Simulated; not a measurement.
Level of theory: DFT PBE, scalar-relativistic, plane waves, PAW, and for the lanthanide a 4f-in-core norm-conserving potential. All cells share a 660 eV cutoff and Γ-centred k meshes spaced about 0.3 Å⁻¹ or finer (0.25 for metals, 2π included). No spin polarisation.

All energies are static (0 K, no zero-point motion).

Compare these two cells of NdBi2S3, each relaxed at this level.

A.

```
Nd Bi S
1.0
     4.51563    0.00000    0.00000
    -2.25781    3.91065    0.00000
     0.00000    0.00000    9.18194
Nd Bi S
1 2 3
Direct
  0.00000 0.00000 0.00000
  0.33333 0.66667 0.37460
  0.66667 0.33333 0.62540
  0.33333 0.66667 0.85254
  0.66667 0.33333 0.14746
  0.00000 0.00000 0.50000
```

B.

```
Nd Bi S
1.0
     3.63822    0.00000    0.00000
     0.00000    3.63822    0.00000
     0.00000    0.00000   10.72629
Nd Bi S
1 2 3
Direct
  0.00000 0.00000 0.00000
  0.00000 0.00000 0.35135
  0.00000 0.00000 0.64865
  0.50000 0.50000 0.14462
  0.50000 0.50000 0.50000
  0.50000 0.50000 0.85538
```

Question: Which form is favoured at zero pressure, and by what margin per atom?

Answer: A is lower, by 36 meV/atom. A has space group P-3m1 (No. 164), 27.0 Å³/atom and no gap on its mesh; B has Nd and Bi ordered on caesium chloride sites, space group P4/mmm (No. 123), 23.7 Å³/atom and no gap. Counting S atoms around Bi and Nd (those within 1.25 times the shortest such distance or 1.15 times the sum of covalent radii, 1.27 where that leaves under three; a plus sign parts nearer from farther groups; the shortest distance is added where it exceeds 1.18 times the sum of covalent radii), A has Nd 6, Bi 3+3 and B has Nd 8, Bi 4+4 from 3.0 Å. The lower one is the more open, so pressure narrows the difference. In A, Nd has 6 S at 2.94 Å; Bi has 3 S at 2.85 Å, 3 S at 3.34 Å and 3 Bi at 3.48 Å; around S on a site of symmetry 3m lie 3 Nd at 2.94 Å and 3 Bi at 3.34 Å; 1 more site not described. In B, Nd is surrounded by 8 S at 3.00 Å, 4 Nd at 3.64 Å and 2 Bi at 3.77 Å; Bi is surrounded by 4 S at 3.03 Å, 1 Bi at 3.19 Å, 4 S at 3.40 Å, 4 Bi at 3.64 Å and 1 Nd at 3.77 Å; S on a site of symmetry 4mm has 4 Nd at 3.00 Å, 1 S at 3.10 Å, 4 Bi at 3.40 Å and 5 S at 3.64–3.81 Å; 1 more site not described. Both come from trial cells of a structure search, whose lowest cell (I4mm, 30.4 Å³/atom) lies 99 meV/atom below the lower of the two.

These runs have no spin–orbit coupling, which can matter for Bi. In P-3m1, P4/mmm an odd number of valence electrons (the lanthanide is held trivalent, its 4f shell in the core) allows no gap without spin; another valence of the lanthanide, a larger cell or a magnetic state could open one. Cells relaxed within their symmetry can be saddle points. Some types were kept out of the candidates beforehand, so the set may lack a known form.

The lanthanide is trivalent by construction, without f bands, f moments or other valences.

Cost: 3 of the runs behind this (PBE cell relaxation; inputs of 6 atoms) needed 34 to 84 s of wall time each, on one thread of AMD EPYC 9R45 (Zen 5). Launch command: `dft run input.yaml --threads 1 --pin off --max-ram 2816MiB --backend cpu --events-out ev --progress --plain --runs-dir out`. The hosts were shared, so the times are rough. The program was a development build.
